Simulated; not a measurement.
CdS: from a guess to a relaxed structure

Theory: DFT PBE, scalar-relativistic, plane waves, PAW. Cutoff 420 eV, Gaussian smearing, Γ-centred meshes. Cell and atoms relax first on a coarse mesh, the cell is then made exact in the group found at 0.06 to 0.08 Å, and last on a converged mesh; the steps can't lower the symmetry of their start. No spin polarisation.

A trial structure of CdS was built thus: species swapped into a database cell of SnP (I4mm, No. 107), with Cd on the Sn sites and S on the P sites. The dimensions are guesses.

```cif
data_structure
_symmetry_space_group_name_H-M 'I4mm'
_symmetry_Int_Tables_number 107
_cell_length_a 3.8178
_cell_length_b 3.8178
_cell_length_c 5.9424
_cell_angle_alpha 90.000
_cell_angle_beta 90.000
_cell_angle_gamma 90.000
_cell_volume 86.61
loop_
_atom_site_label
_atom_site_type_symbol
_atom_site_symmetry_multiplicity
_atom_site_Wyckoff_symbol
_atom_site_fract_x
_atom_site_fract_y
_atom_site_fract_z
_atom_site_occupancy
Cd1 Cd 2 a 0.00000 0.00000 0.00000 1
S1 S 2 a 0.00000 0.00000 0.42800 1
```

The zero of energy is the elements' standard structures at the same level; no fitted shifts are applied.

Problem. What does it relax into?

Solution. The symmetry stays I4mm (No. 107). The volume per atom grows by 3.7 %, from 21.7 to 22.5 Å³. The shortest distance goes from 2.54 Å (Cd–S) to 2.57 Å (Cd–S). The ratio c/a of the conventional cell changes by a factor of 1.12. Conventional cell: a = 3.719 Å, c = 6.494 Å. Around Cd lie 5 S at 2.57–2.72 Å; S is surrounded by 5 Cd at 2.57–2.72 Å.

```
Cd S
1.0
    -1.85964    1.85964    3.24701
     1.85964   -1.85964    3.24701
     1.85964    1.85964   -3.24701
Cd S
1 1
Direct
  0.01629 0.01629 0.00000
  0.41171 0.41171 0.00000
```

Problem. How does it come out in energy, and is it a metal?

Solution. The formation energy is −0.528 eV/atom. The gap on the 14×14×14 mesh of the 2-atom cell is 0.49 eV.

The last run used Gaussian smearing of 0.02 eV. Kohn–Sham gaps at this level usually fall short of measured ones. The reference form of S is held partly by dispersion forces, which this level lacks. A structure relaxed within its symmetry needn't be a true minimum. Another cell of the same search, in P6_3mc, lies 131 meV/atom lower, so this cell isn't the stable form at this level.

Timing: 3 of the runs behind this (PBE cell relaxation; inputs of 2 to 4 atoms) took 3.9 to 26 s of wall time each, on one thread of AMD EPYC 9R45 (Zen 5). Launch command: `dft run input.yaml --threads 1 --pin off --max-ram 2560MiB --backend cpu --events-out ev --progress --plain --runs-dir out`. The hosts were shared, so the times are rough. The program was a development build.
